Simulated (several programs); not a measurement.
# What each method gives for RuClBr (Janus 1T monolayer)

A free-standing Janus 1T monolayer of RuClBr, relaxed with r2SCAN in the unnamed code, was computed with several methods. In-plane lattice: a = 3.662 Å, b = 3.662 Å, γ = 120.0°; thickness between the outer nuclei 2.59 Å. Ru has 3 Cl at 2.46 Å and 3 Br at 2.50 Å; Cl has 3 Ru at 2.46 Å; Br has 3 Ru at 2.50 Å. Note: simulated data, non-magnetic, for a generated structure that need not be the stable one.

```yaml
crystal:
  lattice:
    - [3.66165, 0.00000, 0.00000]
    - [-1.83082, 3.17108, 0.00000]
    - [0.00000, 0.00000, 29.95563]
  atoms:
    - { symbol: Ru, position: [0.00000, 0.00000, 0.30146] }
    - { symbol: Cl, position: [0.33333, 0.66667, 0.34315] }
    - { symbol: Br, position: [0.66667, 0.33333, 0.25672] }
```
Periodic in the plane only; c spans the vacuum.

Gaps and times are for a single point on this cell. Times are rough, from shared hosts (Arm Neoverse N1; Arm Neoverse V2), and each method has its own mesh and cell size. PM6 (MOPAC), PM7 (MOPAC), GFN1-xTB (tblite), GFN2-xTB (tblite) treat a cluster of cells at its zone centre, which samples few k points: where these miss a band edge, the gap comes out too large for that reason alone. Gaps from k meshes are read at a limited set of points (mesh, symmetry points, PBE's band edges), so each method's own least gap may be somewhat smaller. xTB and the PM methods were fitted mostly to molecules, and can miss a solid's gap by electronvolts. Minimal bases can be far off for gaps. Times of the plane-wave rungs are withheld (a dash), since they come from other jobs, hosts and meshes; the meshes of hybrids and Hartree-Fock don't converge their gaps to the digits shown. GLLB-SC's gap includes the derivative discontinuity. d marks a direct gap, i an indirect one (no mark: not told apart).

```csv
method,kind,gap (eV),atoms computed,processor time
GFN1-xTB (tblite),tight binding,1.17,cluster,–
GFN2-xTB (tblite),tight binding,0.90,cluster,–
"light PBE (260 eV, its own mesh)",light plane-wave,1.13 d,3,8.5 s
LDA,semilocal,0.99 d,3,–
PBE/single zeta (GPAW),small basis,1.15 d,3,–
PM6 (MOPAC),semi-empirical,3.70,cluster,–
PBE,semilocal,1.13 d,3,–
PM7 (MOPAC),semi-empirical,3.65,cluster,–
r2SCAN,semilocal,1.60 d,3,–
PBE+SOC,semilocal,1.11 d,3,–
GLLB-SC (GPAW),model potential,2.55,3,–
PBE0,hybrid,3.70 d,3,–
HSE06,hybrid,2.93 d,3,–
r2SCANh,hybrid,2.57 d,3,–
r2SCAN0,hybrid,4.08 d,3,–
HSE06+SOC,hybrid,2.90 d,3,–
```

Against HSE06 (2.93 eV) the nearest gap at the points sampled is that of HSE06+SOC (-0.03 eV) and the farthest that of GFN2-xTB (tblite) (-2.03 eV). HSE06 is only a yardstick of convenience, and nearness to it can be luck.

Only the rows marked +SOC include spin-orbit coupling.
